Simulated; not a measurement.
## AcI₃: pressure and energy above given cell against volume ratio

All results are calculated. Plane-wave density functional theory, PAW datasets, Gaussian smearing 0.05 eV: equation of state, the given cell scaled in volume with shape and atoms relaxed at each volume.

The cell before it is scaled or strained (space group Pm-3m, No. 221):
```
AcI3
1.0
      6.3550     0.0000     0.0000
      0.0000     6.3550     0.0000
      0.0000     0.0000     6.3550
Ac I
1 3
Direct
  0.00000 0.00000 0.00000
  0.50000 0.00000 0.00000
  0.00000 0.00000 0.50000
  0.00000 0.50000 0.00000
```

Settings of every row: paw set soft_2; functional LDA; spin treatment none; moment partition spheres; spin axis none; wave cutoff 600 eV; k mesh 4x4x4; symmetry use detected.

Atom hubbard u: 0 on all atoms.

Limits: no spin-orbit coupling, which can matter with elements this heavy; the cell comes from a prototype or a list of computed structures and needn't be the stable phase.

| row | volume ratio | V (Å³/atom) | pressure (GPa) | energy above given cell (meV per atom) |
| --- | --- | --- | --- | --- |
| 1 | 0.96 | 61.596 | 0.971 | 7.48 |
| 2 | 0.98 | 62.879 | ? | ? |
| 3 | 1 | 64.163 | 0 | 0 |
| 4 | 1.02 | 65.446 | -0.409 | 1.67 |
| 5 | 1.04 | 66.729 | -0.775 | 6.44 |

Question: what pressure and energy above given cell should row 2 give?

Worked fit of pressure. Take u = (V_r/V)^(2/3) − 1 with V_r = 64.804 Å³ an atom, which is twice the finite (Eulerian) strain; such expansions in the strain, on which the Birch-Murnaghan equation of state is built, carry the rest volume and the bulk modulus. The shown rows have u = 0.03443, 0.00665, -0.00655, -0.01933. Least squares give pressure = −0.2103 + 31.04 × u + 94.89 × u² GPa; a straight line predicts inner rows, each left out in turn, worse (root mean square 0.042 against 0.001 GPa). The rows lie off it by 0.000, 0.000, 0.001, 0.000. The pressure vanishes at u = 0.0066, or V = 64.16 Å³ an atom, and there the bulk modulus with shape and atoms relaxed is B = −V dP/dV = (2/3)(1 + u) dP/du = 21.7 GPa. The withheld row has u = 0.02031, so the fit gives −0.2103 + 31.04 × (0.02031) + 94.89 × (0.02031)² = 0.459 GPa.

The calculation gave 0.458 GPa. The fit lies 0.001 GPa (0.057 % of the column's range) above it, one unit of the last digit.

Worked fit of energy above given cell. Take u = (V_r/V)^(2/3) − 1 with V_r = 64.804 Å³ an atom, which is twice the finite (Eulerian) strain; such expansions in the strain, on which the Birch-Murnaghan equation of state is built, carry the rest volume and the bulk modulus. The shown rows have u = 0.03443, 0.00665, -0.00655, -0.01933. Least squares give energy above given cell = 0.421 − 125.87 × u + 9609.6 × u² meV per atom; a straight line predicts inner rows, each left out in turn, worse (root mean square 4.2 against 0.025 meV per atom). The rows lie off it by 0.00, -0.01, 0.01, 0.00. Its lowest point lies at u = 0.0065, or V = 64.17 Å³ an atom, and the curvature there gives the bulk modulus with shape and atoms relaxed, B = (4/9)(1 + u)² E″(u)/V = 21.6 GPa. The withheld row has u = 0.02031, so the fit gives 0.421 − 125.87 × (0.02031) + 9609.6 × (0.02031)² = 1.83 meV per atom.

The calculation gave 1.8 meV per atom. The fit lies 0.03 meV per atom (1.7 % of the value, 0.4 % of the column's range) above it; its largest miss of a shown row is 0.01 meV per atom.

Run times: 5 of the runs behind this (LDA single point; inputs of 4 atoms) took 8.2 to 43 s of wall time each (median 8.5 s), on 4 threads of Arm Neoverse N1. Launch command: `dft run input.yaml --threads 4 --pin off --max-ram 4096MiB --backend cpu --events-out ev --progress --plain --runs-dir out`. The hosts were shared with other jobs. The program was a development build.
